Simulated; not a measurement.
# ThSiO₄: 17O NMR of the central transition

Cell: a structure deposited in the COD, its atoms then relaxed with PBE in this cell.

Space group I4_1/amd:1 (No. 141); a = 7.0000, c = 6.3200 Å.

| site | Wyckoff | site symmetry | x | y | z |
| --- | --- | --- | --- | --- | --- |
| Th | 4a | -4m2 | 0.0000 | 0.0000 | 0.0000 |
| Si | 4b | -4m2 | 0.0000 | 0.0000 | 0.5000 |
| O | 16h | .m. | 0.0000 | 0.1794 | 0.3351 |

One atom of each set is listed; the run and its k-mesh use a cell of 12 atoms with edges of 5.87, 5.87, 5.87 Å.

The numbers come from a DFT calculation (r2SCAN, plane waves and PAW, scalar-relativistic, 500 eV cutoff, Γ-centred 5×5×5 k-points, Fermi–Dirac smearing 0.02 eV).

17O has I = 5/2 and Q = -25.58 mb (Pyykkö 2018); at 14.1 T its Larmor frequency is ν₀ = 81.4 MHz. Only the quadrupole interaction is simulated: positions count from each site's isotropic chemical shift, and J coupling is left out, as are shift anisotropy and dipolar coupling, which fast spinning averages.

Task: Simulate the second-order pattern (fast magic-angle spinning, Gaussian broadening 0.03 kHz) of site O (1 Si at 1.63 Å; also 2 Th at 2.31–2.46 Å).

Result: The calculation gives C_Q = -2.94 MHz and η = 0.10, so ν_Q = 0.440 MHz and the centre of gravity lies at -7.83 ppm (-0.638 kHz).

(offset (kHz), height): (-1.658, 0), (-1.608, 1), (-1.557, 6), (-1.507, 6), (-1.457, 6), (-1.406, 7), (-1.356, 7), (-1.305, 7), (-1.255, 7), (-1.205, 7), (-1.154, 8), (-1.104, 8), (-1.054, 19), (-1.003, 64), (-0.953, 92), (-0.902, 65), (-0.852, 53), (-0.802, 49), (-0.751, 46), (-0.701, 45), (-0.650, 45), (-0.600, 45), (-0.550, 46), (-0.499, 48), (-0.449, 52), (-0.399, 58), (-0.348, 68), (-0.298, 100), (-0.247, 97), (-0.197, 56), (-0.147, 2), (-0.096, 0)

At O V_zz points along its bond to Si (within 8°).

At this cell the r2SCAN pressure is 8 GPa, so with r2SCAN the cell would grow if it were relaxed. The largest force is 0.5 eV/Å, so the atoms aren't at the calculated equilibrium and relaxing them would move these values. The database positions were far from equilibrium, so the relaxed structure may not be the compound's real one.

Run time: the run behind this (12 atoms in its input) needed 55 s (wall time) on one thread of AMD EPYC 7R43 (Zen 3). Command: `dft run input.yaml --threads 1 --pin off --max-ram 3072MiB --backend cpu --events-out ev --progress --plain --runs-dir out`. The host was shared, so the time is rough. The program was a development build.
